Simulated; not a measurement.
# Structure optimisation: mercury, bcc

Computed with DFT, PBEsol, plane waves (420 eV) with PAW, scalar-relativistic. (PAW data from PBE, frozen cores regenerated.)

k-point mesh 12×12×12, Fermi-Dirac smearing 0.1 eV, no spin polarisation. Cell and atoms relax.

Starting structure:

```
CELL_PARAMETERS angstrom
-1.79341 1.79341 1.79341
1.79341 -1.79341 1.79341
1.79341 1.79341 -1.79341
ATOMIC_POSITIONS crystal
Hg 0.00000 0.00000 0.00000
```

Question: The pressure at the start is 1.3 GPa. By how much does the volume change?

Answer: From 23.07 to 23.84 Å³ per atom, 3.3 %. The final cell has a = 3.626 Å.

Question: How much energy does the relaxation gain?

Answer: 3.1 meV per atom.

The PBEsol relaxation behind this took 3.2 s on 2 threads of Arm Neoverse V1. The host was shared, and the program was a development build.
